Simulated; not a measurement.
All numbers below come from DFT PBE, scalar-relativistic, plane waves, PAW. Plane waves to 420 eV, a 12×12×6 mesh through Γ for the 5-atom cell and 0.10 eV Gaussian smearing; no spin polarisation.

Formation energies are uncorrected and count from the elements' standard states at the same level.

**Question.** Find a candidate trigonal metal that holds C and 1 more element, with a formation energy near −0.74 eV/atom and a density near 4.59 g/cm³, in a cell of 5 atoms. Its symmetry should be P-3m1 (No. 164).

**Answer.** Ti₃C₂, space group P-3m1 (No. 164). Around Ti on a site of symmetry 3m lie 3 C at 2.08 Å; around Ti on a site of symmetry -3m lie 6 C at 2.20 Å; C is surrounded by 3 Ti at 2.08 Å and 3 Ti at 2.20 Å.

Space group P-3m1 (No. 164). a = 3.096 Å, b = 3.096 Å, c = 7.306 Å, α = 90.00°, β = 90.00°, γ = 120.00°
| atom | site | symmetry | x | y | z |
| --- | --- | --- | --- | --- | --- |
| Ti | 2d | 3m. | 0.6667 | 0.3333 | 0.3212 |
| Ti | 1a | -3m. | 0.0000 | 0.0000 | 0.0000 |
| C | 2d | 3m. | 0.6667 | 0.3333 | 0.8235 |

* Volume per atom: 12.13 Å³
* Density: 4.59 g/cm³
* Energy over the elements: −0.74 eV/atom
* Gap on the 12×12×6 mesh of the 5-atom cell: 0 eV (a metal)

It was reached by relaxing an invented guess, and it needn't be the stable form of this composition. The answer needn't be unique; the calculation gave this one.

The reference form of C is held partly by dispersion forces, which this level lacks. A later test with randomly moved atoms came back to the same energy, though modes that don't fit the test's cell weren't probed.

Wall-clock times with 5 atoms in the input, where recorded: PBE single point (2 runs), 2.6 to 9.1 s each; PBE cell relaxation (2 runs), 39 to 48 s each. They ran on one thread of Intel Xeon Platinum 8259CL (Skylake/Cascade Lake). Launch command: `dft run input.yaml --threads 1 --pin off --max-ram 2560MiB --backend cpu --events-out ev --progress --plain --runs-dir out`. Each time covers all that its run computed. The hosts were shared, so the times are rough. The program was a development build.
